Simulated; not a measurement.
# Simulated XPS, UPS and emission spectra of CuI, part 3 of 4

Aim: the valence spectrum of CuI from He I to hard X-rays, and which orbitals make each feature.

DFT, PBEsol, plane-wave PAW, default files, scalar-relativistic (the session's first sound run).

So far. Step 2 (The base run): At this level the gap is 1.06 eV on the path.

## 5. With LDA

This step: DFT, LDA, plane-wave PAW, default files, scalar-relativistic.

The run is repeated with LDA on the same cell, to see how much the levels hang on the functional.

The input, input.yaml:

```yaml
crystal:
  lattice:
    - [4.2537394295, 0.0, 0.0]
    - [0.0, 8.51185989, 0.0]
    - [-4.2492013865, 0.0, 6.0158311103]
  atoms:
    - { symbol: I, position: [0.98761681, 0.87473816, 0.51927583] }
    - { symbol: I, position: [0.98761681, 0.12526184, 0.01927583] }
    - { symbol: I, position: [0.97567191, 0.37517429, 0.51707121] }
    - { symbol: I, position: [0.97567191, 0.62482571, 0.01707121] }
    - { symbol: Cu, position: [0.73916597, 0.87608225, 0.76957505] }
    - { symbol: Cu, position: [0.73916597, 0.12391775, 0.26957505] }
    - { symbol: Cu, position: [0.7246473, 0.37359918, 0.76697891] }
    - { symbol: Cu, position: [0.7246473, 0.62640082, 0.26697891] }
kpoints:
  mp_grid: { grid: [8, 4, 4] }
  band_path:
    path:
      - [0.0, 0.0, 0.0]
      - [0.0, 0.5, 0.0]
      - [0.0, 0.5, 0.5]
      - [0.0, 0.0, 0.5]
      - [0.0, 0.0, 0.0]
      - [-0.5, 0.0, 0.5]
      - [-0.5, 0.5, 0.5]
      - [0.0, 0.5, 0.0]
      - [-0.5, 0.5, 0.0]
      - [-0.5, 0.0, 0.0]
    npoints: 10
scf:
  occupations: { method: fermi_dirac, width: 0.02 }
  n_extra_bands: 20
hamiltonian:
  xc: lda
  pseudopotentials: { kind: paw }
output:
  forces: true
  stress: true
  dos:
    projected: true
    de: 0.05
    e_range: [-30, 12]
    nscf_kmesh: { grid: [12, 6, 8] }
  fatbands: true
```

The run is started by

```sh
> dft run input.yaml --threads 4 --pin off --max-ram 8192MiB --backend cpu --events-out ev --progress --plain --runs-dir out
```

Numbers of over 12 decimals in the logs are rounded to 6 here.

Log:

```text
[...]
Crystal: 8 atoms, lattice volume = 217.817 Å³
Basis set: ecut = 420 eV, 4279 PW (Γ)
Bands: 92, of which v1, the nominal top of the filled ones, is band 72 counted from 1 (71 counted from 0)
Symmetry: 2 space group operations
[...]
k-points: 54 of 128 (time reversal used)
[...]
SCF iter   1: F=—  HF=-55647.022346 eV  |F-HF|=—  |Δ(HF+E_count)|=         —  Δρ=1.07e-2  dr2=1.09e-1  ethr=1.77e-3  ⟨swp⟩=7.6  Hψ=21908  notcnv=0  defer=209
[...]
SCF iter   9: F=-55646.994545 eV  HF=-55646.994545 eV  |F-HF|=1.69e-8  |Δ(HF+E_count)|=   6.62e-8  Δρ=2.96e-6  dr2=3.21e-8  ethr=6.94e-11  ⟨swp⟩=13.0  Hψ=27256  notcnv=0
SCF 1 converged in 9 iterations: F = -55646.994545 eV  dr2 = 3.21e-8
[...]
SCF converged after 9 iterations
Free energy (F): -55646.994545 eV
[...]
Internal energy: -55646.994545 eV  (E = F + TS)
E sigma→0 (E₀):  -55646.994545 eV
Fermi energy:    8.621185 eV
[...]
--- Forces (eV/Å), atoms counted from 1 ---
  atom   1  I     -0.01777458     0.00719044    -0.00924927
  atom   2  I     -0.01777458    -0.00719044    -0.00924927
  atom   3  I      0.02446212     0.00097371     0.00958679
  atom   4  I      0.02446212    -0.00097371     0.00958679
  atom   5  Cu    -0.01493821    -0.01408738    -0.00472055
  atom   6  Cu    -0.01493821     0.01408738    -0.00472055
  atom   7  Cu     0.00825011     0.02039704     0.00438688
  atom   8  Cu     0.00825011    -0.02039704     0.00438688
  max |Σ_I F_I| component: 7.70e-6 eV/Å
--- Stress (GPa, compression-positive) ---
       -3.620744       0.000000      -0.030908
        0.000000      -3.646157       0.000000
       -0.030908       0.000000      -3.627564
  P = ⅓ Tr σ = -3.6315 GPa (-36.315 kbar)
--- Band table (eV; the first three rows and the last of 54) ---
  k-point 0: bands = [... 68 lower, 7.3804, 8.1094, 8.1100, 8.1121, 9.1083, 10.6777, 10.9371, 11.5242, ... 16 higher]
  k-point 1: bands = [... 68 lower, 7.3669, 7.4875, 7.7826, 7.7837, 10.2017, 10.7907, 10.8272, 10.8281, ... 16 higher]
  k-point 2: bands = [... 68 lower, 7.3536, 7.3536, 7.3548, 7.3548, 10.1632, 10.1632, 11.2865, 11.2865, ... 16 higher]
  k-point 53: bands = [... 68 lower, 6.8316, 6.8316, 6.8522, 6.8522, 11.5329, 11.5329, 11.5668, 11.5668, ... 16 higher]
```

Elapsed: 2.8 min, on 4 threads of Intel Xeon Platinum 8259CL at 2.50GHz (Skylake/Cascade Lake), shared host; peak memory 2.2 GiB.

This step gave:

| Property | Result |
| --- | --- |
| free energy | -55646.9945 eV |
| Fermi energy | 8.621 eV |
| pressure | -3.631 GPa |
| gap on the k-mesh | 0.9962 eV |
| share of occupied states in no projected shell | 0.0102 of the occupied states in the window |
| gap on the path | 0.9962 eV |
| least direct gap on the path | 0.9962 eV |

Electronic bands along the path, in eV, zero at the valence-band maximum; v1 is the highest filled band, c1 the lowest empty one:

```
  point     v4     v3     v2     v1    c1    c2    c3    c4
      Γ  -0.73   0.00   0.00   0.00  1.00  2.57  2.83  3.41
halfway  -0.50  -0.42  -0.18  -0.04  1.60  2.75  3.07  3.29
      Z  -0.66  -0.65  -0.18  -0.18  2.42  2.42  2.99  3.00
halfway  -0.41  -0.40  -0.40  -0.39  2.17  2.18  3.10  3.10
      D  -0.82  -0.82  -0.80  -0.80  2.75  2.75  2.76  2.76
halfway  -0.79  -0.79  -0.77  -0.77  2.27  2.27  3.12  3.12
      B  -0.76  -0.76  -0.76  -0.76  2.05  2.05  3.17  3.17
halfway  -0.74  -0.62  -0.33  -0.33  2.09  2.68  2.71  2.72
      Γ  -0.73   0.00   0.00   0.00  1.00  2.57  2.83  3.41
halfway  -1.27  -1.06  -0.66  -0.18  2.42  2.99  3.44  3.45
      A  -1.50  -1.50  -0.73  -0.73  2.57  2.57  2.82  2.82
halfway  -1.51  -1.51  -0.94  -0.94  2.78  2.78  3.06  3.06
      E  -1.28  -1.28  -1.26  -1.26  3.42  3.42  3.46  3.46
halfway  -0.96  -0.95  -0.95  -0.94  3.16  3.19  3.26  3.28
      Z  -0.66  -0.65  -0.18  -0.18  2.42  2.42  2.99  3.00
halfway  -1.18  -1.18  -0.70  -0.69  3.34  3.37  3.83  3.86
     C2  -1.09  -1.09  -1.08  -1.07  3.44  3.45  3.46  3.47
halfway  -1.03  -1.02  -0.86  -0.85  2.55  2.56  4.13  4.14
     Y2  -0.76  -0.76  -0.76  -0.76  2.05  2.05  4.54  4.54
```

Of the projections kept (I s, I p, Cu s, Cu d, not projected), the largest for each band there; the rest of the weight can lie on other orbitals:

```
point         v4         v3         v2         v1                  c1                  c2                  c3                  c4
    Γ  Cu d 0.60   I p 0.50   I p 0.50   I p 0.50           Cu s 0.75  not projected 0.97           Cu s 0.43           Cu s 0.48
    Z  Cu d 0.57  Cu d 0.57  Cu d 0.52  Cu d 0.52           Cu s 0.62           Cu s 0.62  not projected 0.65  not projected 0.64
    D  Cu d 0.62  Cu d 0.62  Cu d 0.62  Cu d 0.62           Cu s 0.51           Cu s 0.51           Cu s 0.50           Cu s 0.50
    B  Cu d 0.58  Cu d 0.58  Cu d 0.58  Cu d 0.58           Cu s 0.59           Cu s 0.59  not projected 0.54  not projected 0.54
    Γ  Cu d 0.60   I p 0.50   I p 0.50   I p 0.50           Cu s 0.75  not projected 0.97           Cu s 0.43           Cu s 0.48
    A  Cu d 0.83  Cu d 0.83  Cu d 0.60  Cu d 0.60  not projected 0.97  not projected 0.97           Cu s 0.43           Cu s 0.43
```

The DOS has structure finer than the step of the table below, so its rows give means over 1 eV, whole bins alone (the curve runs from -15.7 to 7.94 eV). Peaks (eV: height): total -13.5: 23.9, -5.4: 18.4, -3.8: 67.2, -2.1: 80.6; Cu 3d -3.8: 23.4, -2.1: 79.1; I 5p -5.4: 13.1, -3.8: 43.1; Cu 4s -13.6: 1.14, -5.4: 4.23, 3.1: 3.19; Cu 4p* 3.1: 4.40, 4.8: 6.83, 5.6: 9.22, 7.1: 5.34.

* holds the states left over by the projection beside any projected weight of its own. DOS against E, zero at the valence-band maximum; means over each step; values in states/eV/cell:

```
E (eV)   total   Cu 3d     I 5p    Cu 4s   Cu 4p*     I 5s
   -15       0       0        0        0        0        0
   -14    5.27  0.0685   0.0144    0.483  0.00137     4.70
   -13    2.73  0.0527  0.00311   0.0629   9.1e-4     2.60
   -12       0       0        0        0        0        0
   -11       0       0        0        0        0        0
   -10       0       0        0        0        0        0
    -9       0       0        0        0        0        0
    -8       0       0        0        0        0        0
    -7       0       0        0        0        0        0
    -6    1.25  0.0418    0.920    0.275  0.00885  0.00846
    -5    7.12   0.558     5.07     1.33   0.0602   0.0932
    -4    15.6    4.60     10.7    0.156    0.169   0.0151
    -3       0       0        0        0        0        0
    -2    25.6    24.5    0.622    0.156    0.242    0.105
    -1    13.1    9.13     3.46    0.124    0.254   0.0868
     0    1.33   0.710    0.584  0.00908   0.0201  0.00406
     1  0.0220  4.6e-4  0.00240   0.0146   3.4e-4  0.00418
     2   0.913  0.0122    0.157    0.530    0.124   0.0900
     3    6.19  0.0983    0.997     2.33     2.57    0.194
     4    4.09  0.0429    0.526     1.05     2.43   0.0389
     5    6.13  0.0372    0.312    0.487     5.28   0.0137
     6    7.05  0.0366    0.175    0.217     6.61   0.0114
     7    4.97  0.0212    0.113    0.205     4.62  0.00701
```

Maxima picked by a test of local sharpness, so broad peaks and shoulders can be missing; peaks within 0.45 eV of a curve's cut are left out. Valence peaks, by row:

```
photon energy (eV)  binding energy (eV)  height (% of the maximum within 13 eV)  main shell  its share (%)
              21.2                5.338                                   45.95        I 5p          96.23
              21.2                3.838                                     100        I 5p          84.78
              21.2                1.938                                   86.93       Cu 3d          92.78
              40.8                5.338                                   6.338        I 5p          66.16
              40.8                3.788                                   26.92       Cu 3d          70.42
              40.8                1.938                                     100       Cu 3d          99.36
              1487                13.54                                   36.52        I 5s          96.64
              1487                5.338                                   23.74        I 5p          81.25
              1487                3.838                                   55.38        I 5p          66.77
              1487                1.938                                     100       Cu 3d          96.55
              9252                13.54                                   176.1        I 5s          98.72
              9252                5.338                                   59.84        I 5p          84.65
              9252                3.838                                     100        I 5p          97.12
              9252                1.138                                   33.52        I 5p           80.4
```

Spectra as before, but with a recipe of its own (widths, and in some runs the light), which changes peak heights and what is resolved: Gaussian 0.45 eV, Lorentzian 0.2 eV plus 0 times the binding energy, unpolarised light, analyser at 60°, Fermi edge at 77 K; some photon energies differ too.

The two runs compared:

```
                         quantity  this run  base run  difference
             gap on the path (eV)    0.9962     1.065     -0.0688
least direct gap on the path (eV)    0.9962     1.065     -0.0688
           gap on the k-mesh (eV)   0.99620    1.0650     -0.0688
```

The two runs differ clearly in the gap on the path: 0.996 eV against 1.06 eV.

At this level the gap is 1.00 eV on the path.

## 6. With r²SCAN

This step: DFT, r2SCAN, plane-wave PAW, default files, scalar-relativistic.

The run is repeated with r²SCAN on the same cell, to see how much the levels hang on the functional.

input.yaml, as its differences from that of step 5:

```diff
@@ -33,3 +33,3 @@
 hamiltonian:
-  xc: lda
+  xc: r2scan
   pseudopotentials: { kind: paw }
```

Log:

```text
[...]
Crystal: 8 atoms, lattice volume = 217.817 Å³
Basis set: ecut = 500 eV, 5509 PW (Γ), exchange–correlation on 128×256×216 points (64 copies of the dense FFT grid, shifted against one another)
Bands: 92, of which v1, the nominal top of the filled ones, is band 72 counted from 1 (71 counted from 0)
Symmetry: 2 space group operations
[...]
k-points: 54 of 128 (time reversal used)
[...]
SCF iter   1: F=—  HF=-56638.686963 eV  |F-HF|=—  |Δ(HF+E_count)|=         —  Δρ=2.36e-2  dr2=7.14e-1  dr2_τ=4.39e-3  ethr=1.77e-3  ⟨swp⟩=7.6  Hψ=22069  notcnv=0  defer=173
[...]
SCF iter   9: F=-56638.581382 eV  HF=-56638.581382 eV  |F-HF|=1.36e-8  |Δ(HF+E_count)|=   2.71e-7  Δρ=4.16e-6  dr2=5.25e-8  dr2_τ=7.55e-10  ethr=6.94e-11  ⟨swp⟩=12.8  Hψ=27685  notcnv=0
SCF 1 converged in 9 iterations: F = -56638.581382 eV  dr2 = 5.25e-8
[...]
SCF converged after 9 iterations
Free energy (F): -56638.581382 eV
[...]
Internal energy: -56638.581382 eV  (E = F + TS)
E sigma→0 (E₀):  -56638.581382 eV
Fermi energy:    9.155857 eV
[...]
--- Forces (eV/Å), atoms counted from 1 ---
  atom   1  I     -0.01194593     0.00346122    -0.00700826
  atom   2  I     -0.01194593    -0.00346122    -0.00700826
  atom   3  I      0.02077202     0.00678820     0.00613618
  atom   4  I      0.02077202    -0.00678820     0.00613618
  atom   5  Cu    -0.01324212    -0.01305260    -0.00457903
  atom   6  Cu    -0.01324212     0.01305260    -0.00457903
  atom   7  Cu     0.00441733     0.02028053     0.00545683
  atom   8  Cu     0.00441733    -0.02028053     0.00545683
  max |Σ_I F_I| component: 1.15e-5 eV/Å
--- Stress (GPa, compression-positive) ---
        0.143804      -0.000000      -0.035372
       -0.000000       0.116252       0.000000
       -0.035372       0.000000       0.136068
  P = ⅓ Tr σ = 0.1320 GPa (1.320 kbar)
--- Band table (eV; the first three rows and the last of 54) ---
  k-point 0: bands = [... 68 lower, 7.5909, 8.3039, 8.3046, 8.3068, 9.9829, 11.2020, 11.4774, 12.2102, ... 16 higher]
  k-point 1: bands = [... 68 lower, 7.5743, 7.7888, 7.9858, 7.9867, 10.9644, 11.3305, 11.5224, 11.5235, ... 16 higher]
  k-point 2: bands = [... 68 lower, 7.5577, 7.5577, 7.5590, 7.5590, 10.8746, 10.8746, 11.8585, 11.8585, ... 16 higher]
  k-point 53: bands = [... 68 lower, 7.0760, 7.0760, 7.0958, 7.0958, 12.0747, 12.0747, 12.1066, 12.1066, ... 16 higher]
```

It took 4.7 min on 4 threads; peak memory 3 GiB.

Numbers from this step:

* free energy: -56638.5814 eV
* Fermi energy: 9.156 eV
* pressure: 0.1320 GPa
* gap on the k-mesh: 1.676 eV
* share of occupied states in no projected shell: 0.0093 of the occupied states in the window
* gap on the path: 1.676 eV
* least direct gap on the path: 1.676 eV

The electronic bands at the labelled points (eV, zero at the valence-band maximum; v1 is the highest filled band, c1 the lowest empty one):

```
  point     v4     v3     v2     v1    c1    c2    c3    c4
      Γ  -0.72   0.00   0.00   0.00  1.68  2.90  3.17  3.90
halfway  -0.42  -0.41  -0.18  -0.04  2.20  3.09  3.62  3.66
      Z  -0.64  -0.63  -0.18  -0.17  3.00  3.00  3.36  3.36
halfway  -0.40  -0.40  -0.39  -0.39  2.73  2.74  3.49  3.50
      D  -0.78  -0.78  -0.76  -0.76  3.24  3.24  3.26  3.26
halfway  -0.77  -0.77  -0.75  -0.75  2.78  2.78  3.58  3.58
      B  -0.75  -0.75  -0.75  -0.75  2.57  2.57  3.55  3.55
halfway  -0.73  -0.52  -0.32  -0.32  2.66  3.02  3.22  3.22
      Γ  -0.72   0.00   0.00   0.00  1.68  2.90  3.17  3.90
halfway  -1.22  -0.96  -0.63  -0.18  3.00  3.35  3.79  3.79
      A  -1.44  -1.44  -0.72  -0.72  2.90  2.90  3.17  3.17
halfway  -1.45  -1.45  -0.91  -0.91  3.11  3.11  3.42  3.42
      E  -1.23  -1.23  -1.21  -1.21  3.77  3.77  3.80  3.80
halfway  -0.94  -0.93  -0.92  -0.92  3.54  3.56  3.75  3.77
      Z  -0.64  -0.63  -0.18  -0.17  3.00  3.00  3.36  3.36
halfway  -1.14  -1.13  -0.67  -0.66  3.85  3.88  4.25  4.27
     C2  -1.06  -1.06  -1.05  -1.04  3.91  3.92  3.94  3.95
halfway  -0.99  -0.99  -0.84  -0.84  3.05  3.05  4.54  4.55
     Y2  -0.75  -0.75  -0.75  -0.75  2.56  2.57  4.87  4.87
```

Of the projections kept (I s, I p, Cu s, Cu d, not projected), the largest for each band there; the rest of the weight can lie on other orbitals:

```
point         v4         v3         v2         v1                  c1                  c2                  c3                  c4
    Γ  Cu d 0.64  Cu d 0.53  Cu d 0.53  Cu d 0.53           Cu s 0.74  not projected 0.97           Cu s 0.44           Cu s 0.47
    Z  Cu d 0.61  Cu d 0.61  Cu d 0.55  Cu d 0.55           Cu s 0.64           Cu s 0.64  not projected 0.66  not projected 0.66
    D  Cu d 0.66  Cu d 0.66  Cu d 0.66  Cu d 0.66           Cu s 0.50           Cu s 0.50           Cu s 0.50           Cu s 0.50
    B  Cu d 0.62  Cu d 0.62  Cu d 0.62  Cu d 0.62           Cu s 0.59           Cu s 0.59  not projected 0.77  not projected 0.77
    Γ  Cu d 0.64  Cu d 0.53  Cu d 0.53  Cu d 0.53           Cu s 0.74  not projected 0.97           Cu s 0.44           Cu s 0.47
    A  Cu d 0.85  Cu d 0.85  Cu d 0.64  Cu d 0.64  not projected 0.97  not projected 0.97           Cu s 0.44           Cu s 0.44
```

The two runs compared:

```
                         quantity  this run  base run  difference
             gap on the path (eV)    1.6762     1.065       0.611
least direct gap on the path (eV)    1.6762     1.065       0.611
           gap on the k-mesh (eV)    1.6762    1.0650       0.611
```

The two runs differ clearly in the gap on the k-mesh: 1.68 eV against 1.06 eV.

At this level the gap is 1.68 eV on the path.

(Part 3 of 4 ends here.)

[Logs are printed without paths, hosts, clocks, repeated set-up lines and the standing remarks that a program may print on its own settings, such as how far it seeks lower states.]

[Hosts, paths, dates, database ids (printed as entryN), source tags and the programs' standing remarks are cut or masked in the printed files.]

[Maps of the electrostatic potential energy from the program leave out the sawtooth potential of an applied field or a dipole correction, so their vacuum need not be flat; work functions include it.]

[Peak lists hold at most the 14 tallest peaks of each spectrum; further lines can be left out.]
